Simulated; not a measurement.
These are results of DFT PBE, scalar-relativistic, plane waves, PAW, not measurements. All cells share a 420 eV cutoff and Γ-centred k meshes spaced at most about 0.3 Å⁻¹ (about 0.25 or finer for metals, 2π included). Spin is collinear in cells that carry moments; the others ran without spin or lost their moments.

Each guess is relaxed in cell and atoms at zero pressure, on a coarse mesh first where it starts far from rest and then on a converged one. The steps can't lower the symmetry of the start, but it can rise. Energies are static (0 K, no zero-point motion).

Two unrelaxed guesses for Li3Si2N:

A.

```yaml
crystal:
  lattice:
    - [2.29413, 1.32451, 4.05284]
    - [-2.29413, 1.32451, 4.05284]
    - [0.00000, -2.64903, 4.05284]
  atoms:
    - { symbol: Li, position: [0.50000, 0.00000, 0.00000] }
    - { symbol: Li, position: [0.00000, 0.50000, 0.00000] }
    - { symbol: Li, position: [0.00000, 0.00000, 0.50000] }
    - { symbol: Si, position: [0.61741, 0.61741, 0.61741] }
    - { symbol: Si, position: [0.38259, 0.38259, 0.38259] }
    - { symbol: N, position: [0.00000, 0.00000, 0.00000] }
```

B.

```yaml
crystal:
  lattice:
    - [3.53693, 0.00000, 0.00000]
    - [-1.76846, 3.06307, 0.00000]
    - [0.00000, 0.00000, 4.62333]
  atoms:
    - { symbol: Li, position: [0.50000, 0.00000, 0.00000] }
    - { symbol: Li, position: [0.00000, 0.50000, 0.00000] }
    - { symbol: Li, position: [0.50000, 0.50000, 0.00000] }
    - { symbol: Si, position: [0.33333, 0.66667, 0.00000] }
    - { symbol: Si, position: [0.66667, 0.33333, 0.00000] }
    - { symbol: N, position: [0.00000, 0.00000, 0.00000] }
```

Question: Do they relax into the same structure? If not, which is lower?

Answer: No. A ends lower, by 0.93 eV/atom. A: R-3m at 12.3 Å³/atom → R-3m at 11.8 Å³/atom; B: P6/mmm at 8.3 Å³/atom → P6/mmm at 26.4 Å³/atom. Counting Li or Si atoms around N (for each partner element, those within 1.25 times its shortest distance or 1.15 times the sum of covalent radii, where it is the nearest in units of that sum or under 1.3; a plus sign parts groups by distance over the sum of covalent radii; the shortest distance is added where it exceeds 1.18 times the sum of covalent radii), the end of A has N 6 and the end of B has N 6+12 from 4.3 Å. The end of A holds Si–Si pairs (shortest 2.36 Å); the end of B holds Si–Si chains (shortest 2.46 Å). End of A. Conventional cell: a = 5.057 Å, c = 9.595 Å. Li has 2 N at 2.17 Å, 2 Si at 2.49 Å, 4 Li at 2.53 Å and 4 Si at 2.79 Å; around Si lie 1 Si at 2.36 Å, 3 Li at 2.49 Å, 6 Li at 2.79 Å, 3 N at 2.95 Å and 3 Si at 3.04 Å; N is surrounded by 6 Li at 2.17 Å and 6 Si at 2.95 Å. End of B. Conventional cell: a = 8.621 Å, c = 2.457 Å. Around Li lie 2 Li at 2.46 Å and 2 Si at 2.49 Å; Si has 2 Si at 2.46 Å and 3 Li at 2.49 Å; N has 2 N at 2.46 Å (long against covalent radii, as for large ions).

Ends held by symmetry can be saddle points. Neither end is the lowest form computed: that has space group R-3m (No. 166) and lies 259 meV/atom below the better end. Even the lowest of the cells shown lies +0.20 eV/atom against the elements. Another magnetic order may lie lower. Some candidate types were left out of the draw beforehand, so a known form may be missing.
